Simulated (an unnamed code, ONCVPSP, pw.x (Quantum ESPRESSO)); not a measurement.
## From atom to crystal: ONCV potential for W (Z = 74)

- Element: W (Z = 74)
- Generator: ONCVPSP 4.0.1.1 (patched build)
- Type: optimised norm-conserving Vanderbilt (ONCV)
- Functional: PBE
- Relativity: scalar-relativistic
- Frozen core: [Kr] 4d10 4f14
- Valence charge: 14
- Reference configuration: 5s2 5p6 5d5 6s1
- Partial waves: 5s+6s: rc 1.80 bohr, ncon 4, nbas 8, qcut 5.9 1/bohr, 2 projectors; 5p: rc 1.85 bohr, ncon 4, nbas 8, qcut 6.1 1/bohr, 3 projectors, debl 0.6 Ha; 5d: rc 2.65 bohr, ncon 4, nbas 8, qcut 7 1/bohr, 3 projectors, debl 4 Ha
- Local potential: polynomial inside 1.25 bohr (lpopt 2, dvloc0 2 Ha)
- Core correction: Teter function fitted to the true core (icmod 2), fcfact 0.5

In the p channel the program set the typed energies aside and used -1.522, 0.250, 0.850 Ha.

Crystal test: fcc W in pw.x 7.5, no spin, 14³ k-points, Fermi–Dirac smearing 0.01 Ry, cutoffs 50/200 Ry. The lattice is a test structure that the element need not adopt, and mesh and smearing are coarse.

pw.x input:

```
&control
  calculation='scf', prefix='x', pseudo_dir='./', outdir='./tmp', tstress=.true., disk_io='none'
/
&system
  ibrav=0, nat=1, ntyp=1, ecutwfc=50, ecutrho=200, nbnd=15,
  occupations='smearing', smearing='fd', degauss=0.01
/
&electrons
  conv_thr=1e-09, mixing_beta=0.4, electron_maxstep=70
/
ATOMIC_SPECIES
W 1.0 W.UPF
CELL_PARAMETERS angstrom
  0.00000000 2.01972156 2.01972156
  2.01972156 0.00000000 2.01972156
  2.01972156 2.01972156 0.00000000
ATOMIC_POSITIONS crystal
W 0.0000 0.0000 0.0000
K_POINTS automatic
14 14 14 0 0 0
```

```bash
pw.x < W.scf.in > W.scf.out
```

Task: How does the run end?

Result: It converges; the pressure is -2.61 GPa against -0.06 GPa from all-electron LAPW. Atomic configuration tests: 1 of 4 tests not solved or not reliable. The log shows:

```
     charge density cutoff     =     200.0000  Ry
     scf convergence threshold =      1.0E-09
     Exchange-correlation= PBE
     number of k points=   104  Fermi-Dirac smearing, width (Ry)=  0.0100
     iteration #  1     ecut=    50.00 Ry     beta= 0.40
     total energy              =    -157.87968964 Ry
     estimated scf accuracy    <       0.10946783 Ry
     iteration #  2     ecut=    50.00 Ry     beta= 0.40
     total energy              =    -157.87993043 Ry
     estimated scf accuracy    <       0.01662903 Ry
     iteration #  3     ecut=    50.00 Ry     beta= 0.40
     total energy              =    -157.88177605 Ry
     estimated scf accuracy    <       0.00076817 Ry
     iteration #  4     ecut=    50.00 Ry     beta= 0.40
     total energy              =    -157.88183133 Ry
     estimated scf accuracy    <       0.00002002 Ry
     iteration #  5     ecut=    50.00 Ry     beta= 0.40
     total energy              =    -157.88183703 Ry
     estimated scf accuracy    <       0.00000213 Ry
     iteration #  6     ecut=    50.00 Ry     beta= 0.40
     total energy              =    -157.88183740 Ry
     estimated scf accuracy    <          7.5E-09 Ry
     iteration #  7     ecut=    50.00 Ry     beta= 0.40
     total energy              =    -157.88183740 Ry
     estimated scf accuracy    <          8.6E-09 Ry
     iteration #  8     ecut=    50.00 Ry     beta= 0.40
     the Fermi energy is    20.9722 ev
!    total energy              =    -157.88183740 Ry
     estimated scf accuracy    <          1.2E-10 Ry
     smearing contrib. (-TS)   =      -0.00527443 Ry
     The total energy is F=E-TS. E is the sum of the following terms:
     one-electron contribution =     -18.46360144 Ry
     hartree contribution      =      17.29984570 Ry
     xc contribution           =     -38.98962777 Ry
     ewald contribution        =    -117.72317946 Ry
     convergence has been achieved in   8 iterations
          total   stress  (Ry/bohr**3)                   (kbar)     P=      -26.07
     Message from routine punch:
     Nothing written, as per user request (disk_io='none')
```

One of the runs behind this, made with ONCVPSP, took 7.7 s of wall time on one thread of Arm Neoverse N1. Launch command: `oncvpsp.x < W.dat > W.out`. The host was shared with other jobs.
